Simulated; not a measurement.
Input

```yaml
crystal:
  lattice:
    - [0.0, 3.5391707861, 3.5391707861]
    - [3.5391707861, 0.0, 3.5391707861]
    - [3.5391707861, 3.5391707861, 0.0]
  atoms:
    - { symbol: Sb, position: [0.125, 0.125, 0.125] }
    - { symbol: Sb, position: [0.875, 0.875, 0.875] }
hamiltonian:
  xc: rpbe
  pseudopotentials:
    kind: paw
    paw:
      Sb: "pseudopotentials/Sb.paw"
basis:
  ecutwfc: 420
  fft_grid_basis: typed
kpoints:
  mp_grid: { grid: [9, 9, 9], shift: [0, 0, 0] }
magnetization:
  spin_polarized: false
scf:
  occupations: { method: fermi_dirac, width: 0.1 }
  lower_state_search: "off"
output:
  stress: true
```

and its output:

```
Engine: dft, x86_64-unknown-linux-gnu
Pseudopotentials: kind: paw
Pseudopotential: Sb, paw, valence charge 15, recommended cutoff 420 eV (normal) 
Functional definition: RPBE
  parameter kappa = 0.804
  parameter beta = 0.06672455060314922
  exchange = rpbe_x(kappa = kappa, mu = beta*pi^2/3)
  correlation = pbe_c(beta = beta)
Crystal: 2 atoms, lattice volume = 88.661 Å³
Basis set: ecut = 420 eV, 1759 PW (Γ)
Bands: 19, of which v1, the nominal top of the filled ones, is band 15 counted from 1 (14 counted from 0)
Symmetry: 48 space group operations
Space group: Fd-3m (ITA 227), of the structure as read, at distance tolerance 4.5e-5 Å
k-points: 35 of 729
Non-local potential: Sb, projectors of the file, l = 0: 2, l = 1: 2, l = 2: 2, l = 3: 2
PAW form: soft (Blöchl's): semilocal exchange-correlation on the pseudo side does not see the compensation charge
PAW frozen core: Sb, regenerated for the run's functional, and the local potential with it (the file was generated under x = pbe(κ = 0.804, μ = 0.2195149727645171), c = pbe(β = 0.06672455060314922))
PAW one-centre angular grid: Sb, 590 points (default); XC on 64 Gauss nodes
Initial density: superposition of atomic densities (neutral atoms: chi_scale 0, normalization atom), corrected by the library's trained network
Initial wavefunctions: pseudopotential atomic-orbital guess
Functional: x = rpbe, c = pbe(β = 0.06672455060314922)
SCF iter   1: F=—  HF=-12985.886063 eV  |F-HF|=—  |Δ(HF+E_count)|=         —  Δρ=2.27e-3  dr2=4.49e-3  ethr=1.77e-3  ⟨swp⟩=6.3  Hψ=3437  notcnv=0
SCF iter   2: F=—  HF=-12985.886015 eV  |F-HF|=—  |Δ(HF+E_count)|=   4.74e-5  Δρ=1.39e-3  dr2=1.10e-3  ethr=1.50e-5  ⟨swp⟩=2.0  Hψ=1610  notcnv=0
SCF iter   3: F=—  HF=-12985.885547 eV  |F-HF|=—  |Δ(HF+E_count)|=   4.68e-4  Δρ=2.75e-4  dr2=1.85e-4  ethr=3.67e-6  ⟨swp⟩=2.0  Hψ=1197  notcnv=0
SCF iter   4: F=—  HF=-12985.885607 eV  |F-HF|=—  |Δ(HF+E_count)|=   6.01e-5  Δρ=1.10e-4  dr2=1.65e-5  ethr=6.17e-7  ⟨swp⟩=2.0  Hψ=847  notcnv=0
SCF iter   5: F=—  HF=-12985.885612 eV  |F-HF|=—  |Δ(HF+E_count)|=   4.30e-6  Δρ=1.99e-5  dr2=4.20e-7  ethr=5.50e-8  ⟨swp⟩=3.0  Hψ=1272  notcnv=0
SCF iter   6: F=-12985.885612 eV  HF=-12985.885612 eV  |F-HF|=1.18e-8  |Δ(HF+E_count)|=   2.36e-7  Δρ=1.29e-6  dr2=2.06e-9  ethr=3.33e-10  ⟨swp⟩=5.2  Hψ=2599  notcnv=0
SCF 1 converged in 6 iterations: F = -12985.885612 eV  dr2 = 2.06e-9
SCF converged after 6 iterations
Free energy (F): -12985.885612 eV
Harris-Foulkes:  -12985.885612 eV  (|F-HF|=1.18e-8)
Internal energy: -12985.840148 eV  (E = F + TS)
E sigma→0 (E₀):  -12985.862880 eV
Entropy (-TS):   -0.045464 eV (-22.732 meV/atom)
Fermi energy:    5.595661 eV
--- Per-component energies (eV) ---
  E_band       = -464.045702
  E_kinetic    = 410.350245
  E_local      = -3999.118354  (includes V_loc(G=0)·N_el)
  E_nonlocal   = 721.802933
  E_hartree    = 1788.790793
  E_xc         = -275.419288
  E_vxc        = -189.304794  (∫ρ·V_xc dr)
  E_paw        = -9166.565096  (= ΣΔE_a)
  E_vpaw       = -985.356177  (= ΣTr[D̂ρ^β])
  E_aug_tail   = -0.000003  (compensation charges beyond the density's cutoff)
  E_ewald      = -2465.661736
  E_core_change = -0.019642  (= ΣΔE_core)
  E_smearing   = -0.045464  (= −TS)
  E_closure    = 0.000000  (closes the sum)
  Σ components = -12985.885612   (vs F -12985.885612, Δ=0.00e0)
--- Stress (GPa, compression-positive) ---
       -0.032129       0.000000       0.000000
        0.000000      -0.032129       0.000000
       -0.000000       0.000000      -0.032129
  P = ⅓ Tr σ = -0.0321 GPa (-0.321 kbar)
```

Time and hardware: the RPBE equation of state behind this (2 atoms in its input) needed 8.7 s on 2 threads of Intel Xeon Platinum 8259CL (Skylake/Cascade Lake). The host was shared with other jobs. The program was a development build.
